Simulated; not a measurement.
Crystal: RuCl2.

```
CELL_PARAMETERS angstrom
3.13540 -1.92206 0.00000
3.13540 1.92206 0.00000
-0.00617 0.00000 8.84314
ATOMIC_POSITIONS crystal
Ru 0.00000 0.00000 0.00000
Ru 0.00000 0.00000 0.50000
Cl 0.68790 0.68790 0.14445
Cl 0.68790 0.68790 0.64445
Cl 0.31210 0.31210 0.35555
Cl 0.31210 0.31210 0.85555
```

The cell comes from a database or a generator and needn't be the stable form of this composition.

The cell isn't the ideal one: another cell of the same crystal, with 6 atoms.

Base run:

- Program: an electronic-structure code
- Functional: PBE
- Potentials or basis: built-in PAW
- Cutoff: 420 eV
- Density cutoff: 1680 eV
- k mesh: 6 × 6 × 2
- Occupations: gaussian, width 0.05 eV
- Spin: collinear spin, antiferromagnetic start
- Starting moments: [1.0, -1.0, 0.0, 0.0, 0.0, 0.0] μB
- Hubbard terms: Ru d U = 6 eV

Its results: band gap on the k mesh 2.96 eV; pressure 5.8 GPa; net moment 0.00 μB per cell; largest force 2.209 eV/Å.

Q: The run is repeated on the same cell with these changes: functional from PBE to r2SCAN; cutoff from 420 eV to 500 eV; density cutoff from 1680 eV to 2000 eV; hubbard terms from Ru d U = 6 eV to none; hubbard projectors from ortho-atomic (the default) to none. What comes out?

A: Band gap on the k mesh 0.96 eV; pressure -0.8 GPa; net moment 0.00 μB per cell; largest force 2.569 eV/Å.

Several settings changed at once, so the effect can't be laid on one alone.

Caveats: the magnetic or orbital state may not be the lowest; forces of over 1 eV/Å show positions far from the minimum, so gaps and moduli don't describe the material at rest; the PAW data sets come from PBE, with cores solved anew for the run's functional, which leaves a small shift of forces and pressure (some runs).

A k mesh can miss the band edges.

Not every run made on this cell is shown here.

Wall times with 6 atoms in the input: r2SCAN single point, 2.4 min; PBE+U single point, 9.6 min. They ran on 2 threads of Arm Neoverse V2. Launch command: `dft run input.yaml --threads 2 --pin off --max-ram 5632MiB --backend cpu --events-out ev --progress --plain --runs-dir out`. The times give a sense of scale, and aren't a controlled comparison. The hosts were shared, so the times are rough. The program was a development build.
